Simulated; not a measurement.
Recipe of this trial structure of InCoC₆N₆: cyanide-bridged rock-salt net of two metals, 0 guest cations a cell (Fm-3m, No. 225). Lengths were set from tabulated atomic sizes, so they are only a guess.

Space group Fm-3m (No. 225). a = 10.369 Å, b = 10.369 Å, c = 10.369 Å, α = 90.00°, β = 90.00°, γ = 90.00°
| atom | site | symmetry | x | y | z |
| --- | --- | --- | --- | --- | --- |
| In | 4b | m-3m | 0.5000 | 0.0000 | 0.0000 |
| Co | 4a | m-3m | 0.0000 | 0.0000 | 0.0000 |
| C | 24e | 4m.m | 0.1849 | 0.0000 | 0.0000 |
| N | 24e | 4m.m | 0.2977 | 0.0000 | 0.0000 |

Level of theory: DFT PBE, scalar-relativistic, plane waves, PAW. Cutoff 420 eV, Gaussian smearing, Γ-centred meshes. Cell and atoms relax first on a coarse mesh and then on a converged one. In between, the cell is made exact in the group found at 0.06 Å. The steps can't lower the symmetry of their start. Collinear spin, starting moments Co 3.0 μB; they died out on the coarse mesh, so the last step has no spin.

A guess keeps its type if space group and coordination stay and the shape of the cell changes little (axis ratios within about 15 %, angles within 6°); the volume may change.

Task: Does this structure survive the relaxation?

Result: It keeps its type. The symmetry stays Fm-3m (No. 225). The volume per atom grows by 3.9 %, from 19.9 to 20.7 Å³. The shortest distance goes from 1.17 Å (C–N) to 1.16 Å (C–N). Counting neighbours within 15 % of an atom's shortest distance, the start has C 1, Co 6, In 6, N 1 and the end C 1, Co 6, In 6, N 1.

Energies over the elements count from the elements' standard structures at the same level (N₂ as a molecule), with no fitted energy shifts.

Task: At what energy does it end?

Result: +0.259 eV/atom. It can't be a ground state, since the elements alone are lower.

The last run used a 4×4×4 mesh for its 14-atom cell and Gaussian smearing of 0.02 eV. The reference form of C is held partly by dispersion forces, which this level lacks. Trial moments died out on the coarse mesh, so the last step has no spin; another magnetic start might hold. Symmetry constrained the relaxation, so the result can be a saddle point.

Wall time of the runs with 14 atoms in the input, where recorded: PBE single point, 21 s; PBE cell relaxation (2 runs), 32 to 83 s each. They ran on one thread of Intel Xeon Platinum 8488C (Sapphire Rapids). Launch command: `dft run input.yaml --threads 1 --pin off --max-ram 2560MiB --backend cpu --events-out ev --progress --plain --runs-dir out`. The times give a sense of scale, and aren't a controlled comparison. The hosts were shared, so the times are rough. The program was a development build.
